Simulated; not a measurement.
Method: DFT PBE, scalar-relativistic, plane waves, PAW. Cutoff 420 eV, Γ-centred meshes of about 0.25 Å⁻¹ or finer for metals and 0.3 Å⁻¹ for insulators (2π included), Gaussian smearing. No spin polarisation.

Relaxed structures of Ti2Te2Mo, with energies over the first row. Coordination counts Te atoms around Mo and Ti (those within 1.25 times the shortest such distance or 1.15 times the sum of covalent radii, 1.27 where that leaves under three; a plus sign parts nearer from farther groups; the shortest distance is added where it exceeds 1.18 times the sum of covalent radii).

```json
{"#": "1", "form": "I4/mmm", "sites": "Ti 4e; Te 4e; Mo 2a", "V (Å³/atom)": "22.4", "coordination": "Ti 4, Mo 2", "ΔE (meV/atom)": "0"}
{"#": "2", "form": "P4mm", "sites": "Ti 2c; Te 1b, 1a; Mo 1b", "V (Å³/atom)": "22.5", "coordination": "Ti 4, Mo 5", "ΔE (meV/atom)": "275"}
```

A further structure, relaxed alike:

```cif
data_structure
_symmetry_space_group_name_H-M 'P-3m1'
_symmetry_Int_Tables_number 164
_cell_length_a 3.2602
_cell_length_b 3.2602
_cell_length_c 12.4671
_cell_angle_alpha 90.000
_cell_angle_beta 90.000
_cell_angle_gamma 120.000
_cell_volume 114.76
loop_
_atom_site_label
_atom_site_type_symbol
_atom_site_symmetry_multiplicity
_atom_site_Wyckoff_symbol
_atom_site_fract_x
_atom_site_fract_y
_atom_site_fract_z
_atom_site_occupancy
Ti1 Ti 2 d 0.33333 0.66667 0.15339 1
Te1 Te 2 d 0.66667 0.33333 0.32475 1
Mo1 Mo 1 a 0.00000 0.00000 0.00000 1
```

**Question.** Where does it fall in the ranking, and at what energy?

**Answer.** It is the highest, 341 meV/atom above row 1, with space group P-3m1 (No. 164) and 23.0 Å³/atom. Counting Te atoms around Mo and Ti, this cell has Ti 3, Mo 6+6 from 4.5 Å and row 1 has Ti 4, Mo 2. Around Ti lie 3 Mo at 2.68 Å, 3 Te at 2.85 Å and 6 Ti at 3.26 Å; Te is surrounded by 3 Ti at 2.85 Å and 6 Te at 3.26 Å; around Mo lie 6 Ti at 2.68 Å and 6 Mo at 3.26 Å.

These runs have no spin–orbit coupling, which can matter for Te. A magnetic state wasn't ruled out in cells without spin, among them P-3m1. Trial moments fell under 0.15 μB along the way in I4/mmm, P4mm and P-3m1; another start might hold them. With atoms moved at random, row 1 came back. Row 2 and the further cell had no clear such test and can be saddle points.

Wall-clock times, where recorded: PBE single point (3 runs, 5 atoms), 8.2 to 34 s each on one thread; PBE cell relaxation (3 runs, 5 atoms), 73 s to 2 min each on one thread; PBE phonon run, 8.1 min on 3 threads. They ran on Intel Xeon 6975P-C (Granite Rapids). Launch command of the longest: `dft run input.yaml --threads 3 --pin off --max-ram 7680MiB --backend cpu --events-out ev --progress --plain --runs-dir out`. The times give a sense of scale, and aren't a controlled comparison. The hosts were shared, and the program was a development build.
